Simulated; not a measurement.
## Settings compared: Nb3Rh

The input file (plane waves):

```yaml
crystal:
  lattice:
    - [5.155812, 0.0, 0.0]
    - [0.0, 5.155812, 0.0]
    - [0.0, 0.0, 5.155812]
  atoms:
    - { symbol: Nb, position: [0.25, 0.0, 0.5] }
    - { symbol: Nb, position: [0.5, 0.75, 0.0] }
    - { symbol: Nb, position: [0.75, 0.0, 0.5] }
    - { symbol: Nb, position: [0.5, 0.25, 0.0] }
    - { symbol: Nb, position: [0.0, 0.5, 0.75] }
    - { symbol: Nb, position: [0.0, 0.5, 0.25] }
    - { symbol: Rh, position: [0.0, 0.0, 0.0] }
    - { symbol: Rh, position: [0.5, 0.5, 0.5] }
  symmetry: { tolerance: 0.0003 }
kpoints:
  mp_grid: { grid: [4, 4, 4], shift: [0, 0, 0] }
magnetization:
  spin_polarized: false
scf:
  occupations: { method: gaussian, width: 0.1279 }
hamiltonian:
  pseudopotentials: { kind: paw }
  xc: pbe
basis:
  ecutwfc: 420
output:
  forces: true
  stress: true
  eigenvalues: true
```

Launch command:

```bash
dft run input.yaml --threads 1 --pin off --max-ram 2560MiB --backend cpu --events-out ev --progress --plain --runs-dir out
```

Origin of the cell: a known structure type with other elements, at an estimated volume, so it need not be a known compound.

Output of this run (shortened):

```
SCF iter   1: F=—  HF=-40121.878017 eV  Δρ=1.04e-2  dr2=1.98e-1
SCF iter   2: F=—  HF=-40121.865454 eV  Δρ=4.52e-3  dr2=3.56e-2
SCF iter   3: F=—  HF=-40121.861799 eV  Δρ=8.28e-4  dr2=5.54e-4
SCF iter   4: F=—  HF=-40121.861814 eV  Δρ=1.52e-4  dr2=3.66e-5
SCF iter   5: F=—  HF=-40121.861884 eV  Δρ=3.12e-5  dr2=1.32e-6
SCF iter   6: F=-40121.861884 eV  HF=-40121.861884 eV  Δρ=4.86e-6  dr2=1.97e-8
SCF 1 converged in 6 iterations: F = -40121.861884 eV  dr2 = 1.97e-8
SCF converged after 6 iterations
Free energy (F): -40121.861884 eV
Harris-Foulkes:  -40121.861884 eV  (|F-HF|=1.69e-9)
Internal energy: -40121.797351 eV  (E = F + TS)
E sigma→0 (E₀):  -40121.829617 eV
Entropy (-TS):   -0.064532 eV (-8.067 meV/atom)
Fermi energy:    18.807145 eV
--- Per-component energies (eV) ---
  E_band       = -662.820155
  E_kinetic    = 3512.557245
  E_local      = -7879.102491  (includes V_loc(G=0)·N_el)
  E_nonlocal   = 1420.779490
  E_hartree    = 2652.282398
  E_xc         = -1498.882999
  E_vxc        = -1837.215692  (∫ρ·V_xc dr)
  E_paw        = -25611.602816  (= ΣΔE_a)
  E_vpaw       = -1184.404409  (= ΣTr[D̂ρ^β])
  E_aug_tail   = 0.001800  (compensation charges beyond the density's cutoff)
  E_ewald      = -12717.829979
  E_smearing   = -0.064532  (= −TS)
  Σ components = -40121.861884   (vs F -40121.861884, Δ=0.00e0)
--- Forces (eV/Å), atoms counted from 1 ---
  atom   1  Nb     0.000000    -0.000000    -0.000000
  atom   2  Nb     0.000000     0.000000     0.000000
  atom   3  Nb     0.000000     0.000000     0.000000
  atom   4  Nb    -0.000000     0.000000     0.000000
  atom   5  Nb     0.000000     0.000000    -0.000000
  atom   6  Nb    -0.000000     0.000000    -0.000000
  atom   7  Rh     0.000000    -0.000000     0.000000
  atom   8  Rh    -0.000000    -0.000000     0.000000
  max |Σ_I F_I| component: 1.27e-17 eV/Å
--- Stress (GPa, compression-positive) ---
        0.325551       0.000000       0.000000
        0.000000       0.325551       0.000000
        0.000000       0.000000       0.325551
  P = ⅓ Tr σ = 0.3256 GPa (3.256 kbar)
```

The same input was run again with these changes:

1. `scf.mixing.preconditioner` default → ldos; `hamiltonian.hubbard` default → { sites: [{ species: Nb, l: d, u_eff: 8.0 }], double_counting: amf }
2. `accuracy` default → low
3. `scf.mixing.algorithm` default → anderson; `scf.mixing.beta` default → 0.3; `scf.mixing.ndim` default → 16
4. `kpoints.mp_grid.grid` [4, 4, 4] → [1, 1, 1]; `scf.max_iter` default → 60

| run | end | SCF iterations | P (GPa) | max force component (eV/Å) | moment (μB) | ΔE(σ→0) (meV/atom) |
| --- | --- | --- | --- | --- | --- | --- |
| base | converged | 6 | 0.33 | 0.000 | – | 0 |
| 1 | converged | 14 | 13.05 | 0.000 | – | – |
| 2 | converged | 6 | 0.33 | 0.000 | – | 0.00 |
| 3 | converged | 8 | 0.33 | 0.000 | – | 0.00 |
| 4 | converged | 7 | -14.15 | 0.000 | – | -945.40 |

Energies are compared only where functional, datasets, charge and starting cell are the same.

Not properties of the system: run 4 (one k-point for a small cell).

Caveats of the base run: no moments, though an odd count or open d shells may carry them; the k mesh is coarse if the cell is a metal.

The base run ran for 4.1 s on 1 thread of Arm Neoverse V2 (shared host), peak memory 0.41 GiB, from the program's own first density.
